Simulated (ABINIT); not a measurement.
# BIr (P-1) in ABINIT: single point with LDA

Aim: the single point of BIr with LDA.

All numbers are computed with ABINIT 10.8.3 (patched build); they aren't measurements. Logs are shortened: lines on timing, memory, paths and dates and some standing lists are left out, and cuts for length are marked. The log counts tension as positive stress, the text compression.

## (1) The cell of the first run

The typed cell holds 2 atoms: a = 2.726 Å, b = 2.747 Å, c = 2.736 Å, α = 89.92°, β = 90.62°, γ = 88.35°.

The cell was built by a generator and needn't be a form met in nature.

## (2) Single point, LDA (cell strained at random)

run.abi reads:

```
# Pseudopotentials
pp_dirpath "./"
pseudos "B.hgh, Ir_sc.hgh"

# Structure
acell 2.7261887484 2.7467647577 2.7361691901 Angstrom
rprim
     0.9998812450     0.0144377384    -0.0053895755
     0.0143295853     0.9998970579     0.0007324981
    -0.0053699165     0.0007353346     0.9999853115
ntypat 2
znucl 5 77
natom 2
typat 1 2
xred
     0.5000000000     0.5000000000     0.5000000000
     0.0000000000     0.0000000000     0.0000000000
chkprim 0
chksymtnons 0
tolsym 1.0e-6

# Plane-wave basis
ecut 53.0

# k points
kptopt 1
ngkpt 8 8 8
nshiftk 1
shiftk 0.0 0.0 0.0

# Exchange and correlation
ixc 7

# Bands and occupations
nband 14
occopt 3
tsmear 0.05 eV

# SCF cycle
nstep 100
tolvrs 1.0e-10

# Output
iomode 3
prtwf 0
prteig 0
prtebands 0
prtden 1
prtvha 1
prtvclmb 1
prtpot 1
prtelf 1
```

Potentials or basis: HGH LDA semicore.

Command:

```
$ abinit run.abi > log 2>&1
```

run.abo:

```text
.Version 10.8.3 of ABINIT
 Symmetries : space group P-1 (#  2); Bravais aP (primitive triclinic)
================================================================================
 Values of the parameters that define the memory need of the present run
     intxc =       0    ionmov =       0      iscf =       7    lmnmax =       7
     lnmax =       7     mgfft =      36  mpssoang =       3    mqgrid =    3001
     natom =       2  nloc_mem =       1    nspden =       1   nspinor =       1
    nsppol =       1      nsym =       2    n1xccc =       0    ntypat =       2
    occopt =       3   xclevel =       1
       mpw =        2567          nfft =       46656          nkpt =         260
================================================================================
================================================================================

--------------------------------------------------------------------------------
------------- Echo of variables that govern the present computation ------------
--------------------------------------------------------------------------------
 -outvars: echo values of preprocessed input variables --------
            acell      5.1517501020E+00  5.1906331243E+00  5.1706104034E+00 Bohr
              amu      1.08110000E+01  1.92220000E+02
          chkprim           0
      chksymtnons           0
             ecut      5.30000000E+01 Hartree
                       outvar_i_n : Printing only first  50 k-points.
              ixc           7
                       outvar_i_n : Printing only first  50 k-points.
         kptrlatt        8    0    0      0    8    0      0    0    8
          kptrlen      4.12140008E+01
            natom           2
            nband          14
            ngfft          36      36      36
             nkpt         260
            nstep         100
             nsym           2
           ntypat           2
                       prtocc : prtvol=0, do not print more k-points.
           occopt           3
        prtebands           0
           prteig           0
           prtelf           1
           prtpot           1
         prtvclmb           1
           prtvha           1
            prtwf           0
            rprim      9.9988124500E-01  1.4437738400E-02 -5.3895755000E-03
                       1.4329585300E-02  9.9989705790E-01  7.3249810000E-04
                      -5.3699165000E-03  7.3533460000E-04  9.9998531150E-01
          spgroup           2
           tolsym      1.00000000E-06
           tolvrs      1.00000000E-10
           tsmear      1.83746611E-03 Hartree
            typat      1  2
                       outvars : Printing only first  50 k-points.
           xangst      1.3752659998E+00  1.3939269999E+00  1.3617239999E+00
                       0.0000000000E+00  0.0000000000E+00  0.0000000000E+00
            xcart      2.5988760900E+00  2.6341402693E+00  2.5732854188E+00
                       0.0000000000E+00  0.0000000000E+00  0.0000000000E+00
             xred      5.0000000000E-01  5.0000000000E-01  5.0000000000E-01
                       0.0000000000E+00  0.0000000000E+00  0.0000000000E+00
[... 125 lines left out ...]
 Atom  Sphere_radius  Integrated_density
    1        2.00000          2.32922250
    2        2.00000         13.40887171
================================================================================

 ----iterations are completed or convergence reached----

 Mean square residual over all n,k,spin=   16.151E-08; max=  15.055E-05
 reduced coordinates (array xred) for    2 atoms
       0.500000000000      0.500000000000      0.500000000000
       0.000000000000      0.000000000000      0.000000000000
 rms dE/dt=  0.0000E+00; max dE/dt=  0.0000E+00; dE/dt below (all hartree)
    1       0.000000000000      0.000000000000      0.000000000000
    2       0.000000000000      0.000000000000      0.000000000000

 cartesian coordinates (angstrom) at end:
    1      1.37526599983448     1.39392699991150     1.36172399987913
    2      0.00000000000000     0.00000000000000     0.00000000000000

 cartesian forces (hartree/bohr) at end:
    1     -0.00000000000000    -0.00000000000000    -0.00000000000000
    2     -0.00000000000000    -0.00000000000000    -0.00000000000000
 frms,max,avg= 0.0000000E+00 0.0000000E+00   0.000E+00  0.000E+00  0.000E+00 h/b

 cartesian forces (eV/Angstrom) at end:
    1     -0.00000000000000    -0.00000000000000    -0.00000000000000
    2     -0.00000000000000    -0.00000000000000    -0.00000000000000
 frms,max,avg= 0.0000000E+00 0.0000000E+00   0.000E+00  0.000E+00  0.000E+00 e/A
 length scales=  5.151750102007  5.190633124348  5.170610403436 bohr
              =  2.726188748400  2.746764757700  2.736169190100 angstroms
 Fermi (or HOMO) energy (hartree) =   0.48786   Average Vxc (hartree)=  -0.51719
 Eigenvalues (hartree) for nkpt= 260  k points:
 kpt#   1, nband= 14, wtk=  0.00195, kpt=  0.0000  0.0000  0.0000 (reduced coord)
  -2.94820   -1.37011   -1.36940   -1.36863   -0.04372    0.22558    0.22619    0.43264
   0.43562    0.43886    0.53059    0.53459    0.53935    0.85100
      occupation numbers for kpt#   1
   2.00000    2.00000    2.00000    2.00000    2.00000    2.00000    2.00000    2.00000
   2.00000    2.00000    0.00000    0.00000    0.00000    0.00000
 prteigrs : prtvol=0 or 1, do not print more k-points.

--- !EnergyTerms
iteration_state     : {dtset: 1, }
comment             : Components of total free energy in Hartree
kinetic             :  3.52599359060117E+01
hartree             :  1.88313871528786E+01
xc                  : -1.16284334978739E+01
Ewald energy        : -8.96779558535336E+01
psp_core            :  6.61910858770115E+00
local_psp           : -5.56566253536981E+01
non_local_psp       : -1.28478909118145E+01
internal            : -1.09100473970329E+02
'-kT*entropy'       : -4.99801999153024E-05
total_energy        : -1.09100523950529E+02
total_energy_eV     : -2.96877649685673E+03
band_energy         : -1.08327763516501E+01
...

 Cartesian components of stress tensor (hartree/bohr^3)
  sigma(1 1)=  3.88823733E-04  sigma(3 2)=  2.32050514E-06
  sigma(2 2)=  5.58445980E-04  sigma(3 1)= -2.99131913E-06
  sigma(3 3)=  4.82401440E-04  sigma(2 1)= -9.60333607E-06

-Cartesian components of stress tensor (GPa)         [Pressure= -1.4021E+01 GPa]
- sigma(1 1)=  1.14395892E+01  sigma(3 2)=  6.82716182E-02
- sigma(2 2)=  1.64300480E+01  sigma(3 1)= -8.80076471E-02
- sigma(3 3)=  1.41927404E+01  sigma(2 1)= -2.82539902E-01

== END DATASET(S) ==============================================================
================================================================================

 -outvars: echo values of variables after computation  --------
            acell      5.1517501020E+00  5.1906331243E+00  5.1706104034E+00 Bohr
           etotal     -1.0910052395E+02
            fcart     -0.0000000000E+00 -0.0000000000E+00 -0.0000000000E+00
                      -0.0000000000E+00 -0.0000000000E+00 -0.0000000000E+00
            rprim      9.9988124500E-01  1.4437738400E-02 -5.3895755000E-03
                       1.4329585300E-02  9.9989705790E-01  7.3249810000E-04
                      -5.3699165000E-03  7.3533460000E-04  9.9998531150E-01
           strten      3.8882373332E-04  5.5844597984E-04  4.8240143970E-04
                       2.3205051357E-06 -2.9913191251E-06 -9.6033360750E-06
           xangst      1.3752659998E+00  1.3939269999E+00  1.3617239999E+00
                       0.0000000000E+00  0.0000000000E+00  0.0000000000E+00
             xred      5.0000000000E-01  5.0000000000E-01  5.0000000000E-01
                       0.0000000000E+00  0.0000000000E+00  0.0000000000E+00
 Calculation completed.
```

Wall time 5 min (1 thread of Intel Xeon Platinum 8488C (Sapphire Rapids), shared host); peak memory 0.2 GiB.

What came out:

```yaml
Free_energy: -2968.7765 eV
Band_gap_on_the_k_mesh: none (metal or under the smearing width)
Valence_electrons_inside_the_program's_atomic_spheres: B 2.33; Ir 13.41
```

Levels at points of the mesh, in eV from the Fermi level:
```csv
k point,band 6,band 7,band 8,band 9,band 10,band 11,band 12,band 13,band 14
"(0.00, 0.00, 0.00)",-7.14,-7.12,-1.50,-1.42,-1.33,1.16,1.27,1.40,9.88
"(0.50, 0.00, 0.00)",-9.18,-6.34,-4.91,-4.84,-1.14,0.95,6.85,6.90,9.62
"(0.00, 0.50, 0.00)",-9.27,-6.39,-4.90,-4.72,-1.09,0.76,6.79,7.02,9.67
"(0.50, 0.50, 0.00)",-6.44,-4.95,-4.60,-3.37,-3.32,0.48,3.42,3.80,5.42
"(0.00, 0.00, 0.50)",-9.23,-6.34,-5.06,-4.64,-1.13,0.86,6.57,7.21,9.66
"(0.50, 0.00, 0.50)",-6.40,-4.83,-4.70,-3.40,-3.39,0.53,3.35,3.83,5.45
"(0.00, 0.50, 0.50)",-6.48,-4.81,-4.78,-3.31,-3.28,0.44,3.47,3.86,5.28
"(0.50, 0.50, 0.50)",-8.90,-8.87,-3.06,0.59,0.68,4.54,4.86,5.21,6.41
```

Caveat: the cutoff is too short for stress, so the log's stress isn't used; HGH potentials are hard and often keep d shells in the core, so these values are rough.
